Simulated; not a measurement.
B₄Sb₃As as one 8-atom ordering (I-42m) on the zincblende lattice: a relaxation of cell and atoms in a plane-wave code (r2SCAN). It starts from the PBE minimum.

```yaml
crystal:
  lattice:
    - [-2.5793510573, 2.5793510573, 5.1506259772]
    - [2.5793510573, -2.5793510573, 5.1506259772]
    - [2.5793510573, 2.5793510573, -5.1506259772]
  atoms:
    - { symbol: As, position: [0.0, 0.0, 0.0] }
    - { symbol: B, position: [0.6456243545, 0.6456243545, 0.530902889] }
    - { symbol: Sb, position: [0.25, 0.75, 0.5] }
    - { symbol: B, position: [0.8852785344, 0.3543756455, 0.0] }
    - { symbol: Sb, position: [0.5, 0.5, 0.0] }
    - { symbol: B, position: [0.1147214656, 0.1147214656, 0.469097111] }
    - { symbol: Sb, position: [0.75, 0.25, 0.5] }
    - { symbol: B, position: [0.3543756455, 0.8852785344, 0.0] }
kpoints:
  mp_grid: { grid: [6, 6, 6] }
hamiltonian:
  xc: r2scan
scf:
  occupations: { method: fermi_dirac, width: 0.02 }
relax:
  f_tol: 0.005
  cell: {}
output:
  write_density: true
  write_potential: true
  elf: true
  volumetric_format: npy
```

The trajectory has 5 recorded frames, each with positions in Å and forces in eV/Å. Some frames, the last among them, repeat a geometry solved again on a basis re-selected at its cell; pressure is positive in compression.

Step 1: energy 0.0 meV/atom from step 1, largest force component 0.013 eV/Å, pressure -1.48 GPa
```xyz
8
Lattice="-2.5794 2.5794 5.1506 2.5794 -2.5794 5.1506 2.5794 2.5794 -5.1506" Properties=species:S:1:pos:R:3:forces:R:3 pbc="T T T"
As    0.0000    0.0000    0.0000    0.0000    0.0000    0.0000
B     1.3694    1.3694    3.9163    0.0024    0.0024   -0.0135
Sb    2.5794    0.0000    2.5753    0.0000    0.0000    0.0000
B    -1.3694    1.3694    6.3850   -0.0024    0.0024    0.0135
Sb    0.0000    0.0000    5.1506    0.0000    0.0000    0.0000
B     1.2100    1.2100   -1.2344   -0.0024   -0.0024   -0.0135
Sb    0.0000    2.5794    2.5753    0.0000    0.0000    0.0000
B     1.3694   -1.3694    6.3850    0.0024   -0.0024    0.0135
```

Task: Estimate where the relaxation ends.

Result:
Step 2: energy -1.0 meV/atom from step 1, largest force component 0.047 eV/Å, pressure +0.42 GPa
```xyz
8
Lattice="-2.5646 2.5646 5.1216 2.5646 -2.5646 5.1216 2.5646 2.5646 -5.1216" Properties=species:S:1:pos:R:3:forces:R:3 pbc="T T T"
As    0.0000    0.0000    0.0000    0.0000    0.0000    0.0000
B     1.3595    1.3595    3.8915    0.0330    0.0330    0.0470
Sb    2.5646    0.0000    2.5608    0.0000    0.0000    0.0000
B    -1.3595    1.3595    6.3516   -0.0330    0.0330   -0.0470
Sb    0.0000    0.0000    5.1216    0.0000    0.0000    0.0000
B     1.2051    1.2051   -1.2301   -0.0330   -0.0330    0.0470
Sb    0.0000    2.5646    2.5608    0.0000    0.0000    0.0000
B     1.3595   -1.3595    6.3516    0.0330   -0.0330   -0.0470
```

Step 3: energy -1.1 meV/atom from step 1, largest force component 0.008 eV/Å, pressure -0.02 GPa
```xyz
8
Lattice="-2.5679 2.5679 5.1273 2.5679 -2.5679 5.1273 2.5679 2.5679 -5.1273" Properties=species:S:1:pos:R:3:forces:R:3 pbc="T T T"
As    0.0000    0.0000    0.0000    0.0000    0.0000    0.0000
B     1.3632    1.3632    3.8983    0.0079    0.0079    0.0004
Sb    2.5679    0.0000    2.5636    0.0000    0.0000    0.0000
B    -1.3632    1.3632    6.3562   -0.0079    0.0079   -0.0004
Sb    0.0000    0.0000    5.1273    0.0000    0.0000    0.0000
B     1.2047    1.2047   -1.2290   -0.0079   -0.0079    0.0004
Sb    0.0000    2.5679    2.5636    0.0000    0.0000    0.0000
B     1.3632   -1.3632    6.3562    0.0079   -0.0079   -0.0004
```

Step 4: energy -1.1 meV/atom from step 1, largest force component 0.001 eV/Å, pressure -0.01 GPa
```xyz
8
Lattice="-2.5676 2.5676 5.1282 2.5676 -2.5676 5.1282 2.5676 2.5676 -5.1282" Properties=species:S:1:pos:R:3:forces:R:3 pbc="T T T"
As    0.0000    0.0000    0.0000    0.0000    0.0000    0.0000
B     1.3636    1.3636    3.8990    0.0011    0.0011    0.0004
Sb    2.5676    0.0000    2.5641    0.0000    0.0000    0.0000
B    -1.3636    1.3636    6.3574   -0.0011    0.0011   -0.0004
Sb    0.0000    0.0000    5.1282    0.0000    0.0000    0.0000
B     1.2040    1.2040   -1.2292   -0.0011   -0.0011    0.0004
Sb    0.0000    2.5676    2.5641    0.0000    0.0000    0.0000
B     1.3636   -1.3636    6.3574    0.0011   -0.0011   -0.0004
```

Step 5: energy -1.1 meV/atom from step 1, largest force component 0.001 eV/Å, pressure -0.01 GPa
```xyz
8
Lattice="-2.5676 2.5676 5.1282 2.5676 -2.5676 5.1282 2.5676 2.5676 -5.1282" Properties=species:S:1:pos:R:3:forces:R:3 pbc="T T T"
As    0.0000    0.0000    0.0000    0.0000    0.0000    0.0000
B     1.3636    1.3636    3.8990    0.0011    0.0011    0.0004
Sb    2.5676    0.0000    2.5641    0.0000    0.0000    0.0000
B    -1.3636    1.3636    6.3574   -0.0011    0.0011   -0.0004
Sb    0.0000    0.0000    5.1282    0.0000    0.0000    0.0000
B     1.2040    1.2040   -1.2292   -0.0011   -0.0011    0.0004
Sb    0.0000    2.5676    2.5641    0.0000    0.0000    0.0000
B     1.3636   -1.3636    6.3574    0.0011   -0.0011   -0.0004
```

In 4 steps the volume changed by -1.3 %; between the first SCF and the last, each on a basis chosen for its cell, the energy fell by 1.1 meV an atom. At the end: it is tetragonal, I-42m (No. 121); conventional cell a = 5.135 Å, c = 10.256 Å, 16.90 Å³ an atom. As has 4 B at 2.10 Å; B has 1 As at 2.10 Å and 3 Sb at 2.26–2.29 Å; Sb has 4 B at 2.26 Å; Sb has 4 B at 2.29 Å.

Run as `dft run input.yaml --threads 4 --pin off --max-ram 6451MiB --backend cpu --events-out ev --progress --plain --runs-dir out`.

Task: It ran on 4 threads of Intel(R) Xeon(R) Processor @ 2.50GHz (Skylake/Cascade Lake), with other jobs on the host, load about 0.9 per core. About how long did it take, and how much host memory at the peak?

Result: About 80 s, with a peak of 1.1 GiB.

Computed, not measured; no magnetism was allowed, and whether the structure is a known phase isn't checked.
